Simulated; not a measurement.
Crystal: NaVSe2.

```xyz
4
Lattice="1.9259 1.1119 6.9918 -1.9259 1.1119 6.9918 0.0000 -2.2238 6.9918" Properties=species:S:1:pos:R:3 pbc="T T T"
Na    0.0000    0.0000   10.4877
V     0.0000    0.0000    0.0000
Se    0.0000    0.0000    5.5941
Se    0.0000    0.0000   15.3812
```

The cell comes from a database or a generator and needn't be the stable form of this composition.

Program: an electronic-structure code. Alike in all runs: task single point; potentials or basis built-in PAW; cell as given; k mesh 6 × 6 × 6; cutoff (eV) 420; smearing gaussian 0.05 eV.

Q: Order these runs on this cell by their pressure, lowest first.
A. level LDA+U; spin collinear, random start; U V d U = 3 eV
B. level LDA+U; spin collinear, program default start; U V d U = 8 eV; fixed moment (μB) 0
C. level PBE+U; spin collinear, ferromagnetic start; U V d U = 4 eV

A: A (-4.9 GPa), B (-2.3 GPa), C (0.5 GPa).

Caveats: the magnetic or orbital state may not be the lowest; the PAW data sets come from PBE, with cores solved anew for the run's functional, which leaves a small shift of forces and pressure (some runs); the total moment is fixed, so each spin has its own Fermi level (some runs); the thresholds are loose for stress (some runs).

Wall time of the runs with 4 atoms in the input: PBE+U single point, 87 s; LDA+U single point (2 runs), 4 to 15 min each. They ran on 2 threads of Arm Neoverse V1. The times give a sense of scale, and aren't a controlled comparison. The hosts were shared, and the program was a development build.
